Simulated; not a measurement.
**Lu, A15: geometry optimisation**

All numbers below come from an electronic-structure code, DFT, LDA (PW92), plane waves (420 eV) with PAW, scalar-relativistic. (PAW data from PBE, frozen cores regenerated.)

k-point mesh 4×4×4, Fermi-Dirac smearing 0.1 eV, no spin polarisation. Cell and atoms relax.

Starting structure:

```xyz
8
Lattice="6.1795 0.0000 0.0000 0.0000 6.1795 0.0000 0.0000 0.0000 6.1795" Properties=species:S:1:pos:R:3 pbc="T T T"
Lu    0.0000    0.0000    0.0000
Lu    3.0897    3.0897    3.0897
Lu    1.5449    0.0000    3.0897
Lu    4.6346    0.0000    3.0897
Lu    3.0897    1.5449    0.0000
Lu    3.0897    4.6346    0.0000
Lu    0.0000    3.0897    1.5449
Lu    0.0000    3.0897    4.6346
```

Task: What cell does the relaxation end in?

Result: Pm-3n with a = 5.997 Å; 26.95 Å³ per atom against 29.50 at the start (-8.6 %).

Task: How much energy does the relaxation gain?

Result: 29.2 meV per atom.

Run time: the run behind this (8 atoms in its input) took 92 s of wall time on 2 threads (processor not recorded). The program was a development build.
